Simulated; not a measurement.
# Electric field gradients in Ti2O3 at a changed volume

The cell is a COD entry, relaxed with PBE at fixed cell and then changed (volume scaled by 1.02, ions relaxed).

```cif
data_Ti2O3
_symmetry_space_group_name_H-M 'R-3c:H'
_symmetry_Int_Tables_number 167
_cell_length_a 5.1831
_cell_length_b 5.1831
_cell_length_c 13.7323
_cell_angle_alpha 90.000
_cell_angle_beta 90.000
_cell_angle_gamma 120.000
loop_
_atom_site_label
_atom_site_type_symbol
_atom_site_symmetry_multiplicity
_atom_site_Wyckoff_symbol
_atom_site_fract_x
_atom_site_fract_y
_atom_site_fract_z
Ti Ti 12 c 0.0000 0.0000 0.3459
O O 18 e 0.6451 0.6667 0.9167
```

One atom of each set is listed; the run and its k-mesh use a cell of 10 atoms with edges of 5.47, 5.47, 5.47 Å.

All values are calculated (DFT, PBE, plane waves and PAW, scalar-relativistic, collinear spin, 420 eV cutoff, Γ-centred 9×9×9 k-points, Fermi–Dirac smearing 0.05 eV), not measured. Start moments as typed (μB): 1 on each Ti, none on the rest.

C_Q = eQV_zz/h, which is 24.18 MHz for Q = 1 b and V_zz = 10²¹ V/m²; η = (V_xx − V_yy)/V_zz.

49Ti: I = 7/2, Q = 247.0 mb; 17O: I = 5/2, Q = -25.58 mb. Nuclear quadrupole moments: year-2017 set (Pyykkö).

Problem. What field gradients does the calculation give at each kind of site?

Solution. 

| site | atoms | first shell | V_zz (10²¹ V/m²) | η | C_Q (MHz) |
| --- | --- | --- | --- | --- | --- |
| Ti | 4 | 6 O at 2.03–2.08 Å | -1.99 | 0.00 | -11.9 |
| O | 6 | 4 Ti at 2.03–2.08 Å | -2.83 | 0.02 | 1.75 |

An axis of threefold or higher order runs through Ti, so V_zz lies along it and η is zero.

With no gap above 0.1 eV, as in a metal, the gradients converge slowly in k; expect changes of a tenth or more on a denser mesh. Semilocal functionals can leave a metal where correlation in the d or f shell opens a gap in the real compound, and that would change the values at and beside Ti. The start moments die out, and the run ends without spin.

The relaxation (3 steps) took 45 s of wall time (2.8 min of CPU time) and 1.2 GiB at its peak, on 4 threads of Intel Xeon Platinum 8259CL CPU @ 2.50GHz (Skylake/Cascade Lake) (x86_64; 16 cores open to the job, memory cap 8.0 GiB, no GPU), a shared host with a load of 0.4 a core.
